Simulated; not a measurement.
## YbP: relaxation

input.yaml:

```yaml
crystal:
  lattice:
    - [2.65309372, 2.65309372, 5.30618745]
    - [5.30618745, 2.65309372, 2.65309372]
    - [2.65309372, 5.30618745, 2.65309372]
  atoms:
    - { symbol: Yb, position: [0.0, 0.0, 0.0], spin: 1.0 }
    - { symbol: Yb, position: [0.5, 0.5, 0.5], spin: -1.0 }
    - { symbol: P, position: [0.25, 0.25, 0.25] }
    - { symbol: P, position: [0.75, 0.75, 0.75] }
  symmetry: { detect: false, time_reversal: true }
kpoints:
  mp_grid: { grid: [6, 6, 6], shift: [0, 0, 0] }
magnetization:
  spin_polarized: true
scf:
  occupations: { method: fermi_dirac, width: 0.0749 }
  lower_state_search: "off"
hamiltonian:
  pseudopotentials: { kind: paw }
  xc: pbe
  hubbard:
    projectors: all-electron-ortho-atomic
    sites: [{ species: Yb, l: f, u: 7.74, j: 0.52 }]
basis:
  ecutwfc: 420
  fft_grid_basis: typed
relax:
  max_steps: 60
output:
  forces: true
  stress: true
  eigenvalues: true
  bader: true
  populations: true
  elf: true
  write_potential: true
  volumetric_format: npy
  dos:
    e_range: [-12, 8]
    de: 0.05
    projected: { site_lists: { P: [P], Yb: [Yb] } }
  write_density: true
checkpoint:
  read: saved_state
```

Launch command:

```bash
dft run input.yaml --threads 2 --pin off --max-ram 4096MiB --backend cpu --events-out ev --progress --plain --runs-dir out
```

Origin of the cell: a known structure type with other elements, at an estimated volume, so it need not be a known compound.

The saved state is a converged single point of the same cell, with its larger moments on Yb1 up, Yb2 down.

The program first moved the atoms by about 0.01 Å at random, to leave a saddle point that the symmetry would hold.

Steps:

| step | ΔF (meV/atom) | max force component (eV/Å) | SCF iterations | step was |
| --- | --- | --- | --- | --- |
| 1 | 0.0 | 0.215 | 8 | accepted |
| 2 | 0.7 | 0.240 | 8 | rejected |
| 3 | -0.7 | 0.009 | 10 | accepted |
| 4 | -0.7 | 0.002 | 4 | accepted |
| 5 | -0.7 | 0.000 | 4 | accepted |

Step 1, with forces in eV/Å:

```xyz
4
Lattice="2.653 2.653 5.306 5.306 2.653 2.653 2.653 5.306 2.653" Properties=species:S:1:pos:R:3:forces:R:3 pbc="T T T" step=1
Yb    0.001   -0.010   -0.002    0.022    0.215    0.117
Yb    5.308    5.315    5.310   -0.077   -0.068   -0.036
P     2.649    2.661    2.657    0.071   -0.066   -0.007
P     7.961    7.966    7.967   -0.016   -0.080   -0.074
```

Step 5, with forces in eV/Å:

```xyz
4
Lattice="2.653 2.653 5.306 5.306 2.653 2.653 2.653 5.306 2.653" Properties=species:S:1:pos:R:3:forces:R:3 pbc="T T T" step=5
Yb    0.000    0.003    0.003    0.000    0.000    0.000
Yb    5.306    5.310    5.310    0.000    0.000    0.000
P     2.654    2.658    2.657    0.000    0.000    0.000
P     7.959    7.962    7.962    0.000    0.000    0.000
```

* Free energy lowered by: 0.7 meV/atom
* Final pressure: 15.56 GPa
* Relaxation steps listed: 5
* Gap on the mesh: none (metal)
* Site moments at the end (small spheres, which read low): Yb1 +1.0, Yb2 -1.0 μB
* Total moment: 0.00 μB

Caveats: no spin-orbit coupling, though heavy elements are present; the SCF threshold is looser than advised for a stress; the displaced walk ended near the symmetry of the start; the k mesh is coarse if the cell is a metal; the magnetic state was chosen at the start cell and may not be the lowest after relaxing; the program displaced the start to leave a saddle point.

The run took 4 min on 2 threads of Arm Neoverse V2, on a shared host, peak memory 0.91 GiB, from a saved density.
